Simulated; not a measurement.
## BeGa3: from a trial structure to a relaxed crystal

All numbers below come from an electronic-structure code, DFT PBE, scalar-relativistic, plane waves, PAW. Cutoff 420 eV, Γ-centred k mesh, Gaussian smearing, no spin polarisation in the final step.

This is the end of a relaxation of cell and atoms.

```
Be Ga
1.0
     5.05750    0.00000    0.00000
     0.00000    5.05750    0.00000
     0.00000    0.00000    5.05750
Be Ga
2 6
Direct
  0.00000 0.00000 0.00000
  0.50000 0.50000 0.50000
  0.00000 0.50000 0.25000
  0.00000 0.50000 0.75000
  0.25000 0.00000 0.50000
  0.75000 0.00000 0.50000
  0.50000 0.75000 0.00000
  0.50000 0.25000 0.00000
```

The zero of energy is the elements' standard structures at the same level; no fitted shifts are applied.

Q: What space group does it have?

A: Pm-3n (No. 223). Conventional cell: a = 5.057 Å. Be is coordinated by 12 Ga at 2.83 Å; Ga is coordinated by 2 Ga at 2.53 Å, 4 Be at 2.83 Å and 8 Ga at 3.10 Å.

Q: What is its formation energy per atom?

A: 0.31 eV/atom.

Q: Is it a metal?

A: Yes, bands cross the Fermi level on the 8×8×8 mesh.

The final run used a 8×8×8 mesh on its 8-atom cell and 0.10 eV smearing. The k mesh leaves about 4 meV/atom of noise in metals. The cell came from a trial start, so BeGa3 may not exist in this structure.

Cost: 2 runs of about 0.57 core-minutes in all, on AMD EPYC 7B13 (Zen 3) (shared hosts).